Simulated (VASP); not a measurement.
# KI: molecular dynamics with a thermostat

KI, Fm-3m (no. 225), 8 atoms in the cell. PBE, molecular dynamics; PAW potentials I, K_pv (PBE set).

Ensemble: NVT; Target temperature (K): 600.

## Input

INCAR:
```
  GGA = PE
  PREC = Normal
  ENCUT = 200
  EDIFF = 1E-5
  NELMIN = 4
  NELM = 60
  ALGO = Normal
  LREAL = Auto
  LASPH = T
  ISMEAR = 0
  SIGMA = 0.05
  ISYM = 0
  LWAVE = F
  LCHARG = F
  IBRION = 0
  NSW = 80
  POTIM = 2.0
  TEBEG = 600
  TEEND = 600
  ISIF = 2
  MDALGO = 1
  ANDERSEN_PROB = 0.05
  RANDOM_SEED = 588804 0 0
  KPAR = 2
```

KPOINTS:
```
k-points
0
Monkhorst-Pack
  2 2 2
```

POSCAR:
```
KI
1.0
    7.0655500000      0.0000000000      0.0000000000
    0.0000000000      7.0655500000      0.0000000000
    0.0000000000      0.0000000000      7.0655500000
I K
4 4
Direct
    0.5000000000      0.0000000000      0.0000000000
    0.5000000000      0.5000000000      0.5000000000
    0.0000000000      0.0000000000      0.5000000000
    0.0000000000      0.5000000000      0.0000000000
    0.0000000000      0.0000000000      0.0000000000
    0.0000000000      0.5000000000      0.5000000000
    0.5000000000      0.0000000000      0.5000000000
    0.5000000000      0.5000000000      0.0000000000
```

Commands:
```
cat potpaw_PBE.64/I/POTCAR potpaw_PBE.64/K_pv/POTCAR > POTCAR
mpirun -np 2 vasp_std > vasp.out
```

## Result

- Mean temperature (K): 476
- Rise of the mean potential energy above the start (meV/atom): 21.7
- Electronic steps per ionic step after the first: 4.1

Course of the run:

| Time (fs) | Temperature (K) | Potential energy less the first (meV/atom) |
|---|---|---|
| 2 | 600 | 0.0 |
| 14 | 575 | 2.9 |
| 26 | 512 | 9.7 |
| 38 | 590 | 19.1 |
| 50 | 467 | 27.4 |
| 62 | 414 | 30.7 |
| 74 | 296 | 27.4 |
| 88 | 331 | 23.6 |
| 100 | 295 | 21.7 |
| 112 | 305 | 21.5 |
| 124 | 608 | 22.4 |
| 136 | 670 | 25.2 |
| 148 | 550 | 31.6 |
| 160 | 465 | 37.8 |

REPORT:
```
MDALGO =   1
         ANDERSEN_PROB =  0.05000000
               SCALING =       0
                 CNEXP =     9.000   14.000
           RANDOM_SEED =            588804                0                0

   original number of atomic DOF:         21
   number of independent constraints:      0
   number of active DOF:                  21

========================================
         MD step No.       1
========================================

  Atomic velocities initialized by STEP_tb

  >Energies
                    E_tot             E_pot             E_kin               EPS                ES
   e_b>   -0.21557959E+02   -0.22100855E+02    0.54289549E+00    0.00000000E+00    0.00000000E+00

  >Temperature
               T_sim     T_inst
   tmprt>    600.000    600.000

  >Thermostat, num. of collisions:                0

           RANDOM_SEED =            588804              102                0

[... steps left out ...]

========================================
         MD step No.      80
========================================

  >Energies
                    E_tot             E_pot             E_kin               EPS                ES
   e_b>   -0.21377803E+02   -0.21798156E+02    0.42035296E+00    0.00000000E+00    0.00000000E+00

  >Temperature
               T_sim     T_inst
   tmprt>    600.000    464.568

  >Thermostat, num. of collisions:                0

           RANDOM_SEED =            588804             5000                0
```

OSZICAR:
```
N       E                     dE             d eps       ncg     rms          rms(c)
DAV:   1     0.232971046181E+03    0.23297E+03   -0.14196E+04   296   0.686E+02
DAV:   2    -0.541045490620E+01   -0.23838E+03   -0.23387E+03   339   0.189E+02
DAV:   3    -0.220621249151E+02   -0.16652E+02   -0.16636E+02   312   0.459E+01
DAV:   4    -0.223975547575E+02   -0.33543E+00   -0.33538E+00   344   0.802E+00
DAV:   5    -0.224047771282E+02   -0.72224E-02   -0.72223E-02   327   0.103E+00    0.544E+00
DAV:   6    -0.220853908553E+02    0.31939E+00   -0.62046E-01   336   0.351E+00    0.399E+00
DAV:   7    -0.220826552556E+02    0.27356E-02   -0.63314E-01   334   0.308E+00    0.157E+00
DAV:   8    -0.220986427173E+02   -0.15987E-01   -0.52819E-02   272   0.101E+00    0.159E-01
DAV:   9    -0.220995422435E+02   -0.89953E-03   -0.13948E-03   304   0.171E-01    0.103E-01
DAV:  10    -0.221004469704E+02   -0.90473E-03   -0.54131E-04   272   0.992E-02    0.452E-02
DAV:  11    -0.221008501819E+02   -0.40321E-03   -0.57244E-04   272   0.948E-02    0.162E-02
DAV:  12    -0.221008546082E+02   -0.44263E-05   -0.13308E-05   272   0.134E-02
[... left out ...]
     77 T=   455. E= -.21404816E+02 F= -.21816103E+02 E0= -.21816103E+02  EK= 0.41129E+00 SP= 0.00E+00 SK= 0.00E+00
     79 T=   473. E= -.21375936E+02 F= -.21803651E+02 E0= -.21803651E+02  EK= 0.42772E+00 SP= 0.00E+00 SK= 0.00E+00
[... last step whole ...]
       N       E                     dE             d eps       ncg     rms          rms(c)
DAV:   1    -0.217977324971E+02    0.59196E-02   -0.67801E-02   264   0.124E+00    0.627E-02
DAV:   2    -0.217981640821E+02   -0.43158E-03   -0.44191E-03   264   0.277E-01    0.522E-02
DAV:   3    -0.217981599031E+02    0.41790E-05   -0.59608E-05   280   0.384E-02    0.492E-02
DAV:   4    -0.217981562005E+02    0.37026E-05   -0.69119E-06   144   0.136E-02
     80 T=   465. E= -.21377803E+02 F= -.21798156E+02 E0= -.21798156E+02  EK= 0.42035E+00 SP= 0.00E+00 SK= 0.00E+00
```

Limits: 160 fs of 8 atoms are too short for converged averages.

VASP 6.6.1 took 143 s on 2 cores (AMD EPYC 9R45 (Zen 5)), a shared host.
